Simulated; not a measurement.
## Kick test of a cell of Sc2AlN3

The cell was found from a structure generator's guess, not taken from experiment.

Theory: DFT PBE, scalar-relativistic, plane waves, PAW. Cutoff 420 eV; k points 14×14×14 on the computed 6-atom cell (Γ-centred); Gaussian smearing, width 0.02 eV; no spin polarisation.

The cell below (6 atoms, space group Immm (No. 71)) is relaxed within its symmetry.

```cif
data_structure
_symmetry_space_group_name_H-M 'P 1'
_symmetry_Int_Tables_number 1
_cell_length_a 5.3506
_cell_length_b 5.3506
_cell_length_c 5.3506
_cell_angle_alpha 146.520
_cell_angle_beta 130.750
_cell_angle_gamma 60.867
_cell_volume 63.40
loop_
_atom_site_label
_atom_site_type_symbol
_atom_site_fract_x
_atom_site_fract_y
_atom_site_fract_z
_atom_site_occupancy
Sc1 Sc 0.16619 0.16619 0.00000 1
Sc2 Sc 0.83381 0.83381 0.00000 1
Al1 Al 0.50000 0.50000 0.00000 1
N1 N 0.00000 0.50000 0.50000 1
N2 N 0.65564 0.15564 0.50000 1
N3 N 0.34436 0.84436 0.50000 1
```

For the test a repeat of it with 12 atoms (edges 3.08, 5.35, 8.27 Å) was strained at random (σ = 1.5 % a component), the atoms were moved at random (σ = 0.10 Å), and all was relaxed again on a coarse 4×4×4 mesh (in the run’s order of axes) with 0.10 eV smearing, with no symmetry imposed.

Q: What happens?

A: It returns, within 1 meV/atom of the unmoved cell on that mesh and with the same symmetry when read at 0.1 Å (Imm2 at 0.01 Å, so small strains and shifts remain). No instability shows in this cell; modes of other wave vectors, which need another repeat, aren't tested. Another cell of Sc2AlN3 relaxed alike, in P-3m1, lies 36 meV/atom lower, so this cell isn't the stable form at this level.

Wall time of the runs, where recorded: PBE single point (12 atoms), 4 s; PBE cell relaxation (3 runs, 6 to 12 atoms), 15 to 75 s each. They ran on one thread of AMD EPYC 9R45 (Zen 5). Launch command: `dft run input.yaml --threads 1 --pin off --max-ram 2560MiB --backend cpu --events-out ev --progress --plain --runs-dir out`. The times give a sense of scale, and aren't a controlled comparison. The hosts were shared with other jobs. The program was a development build.
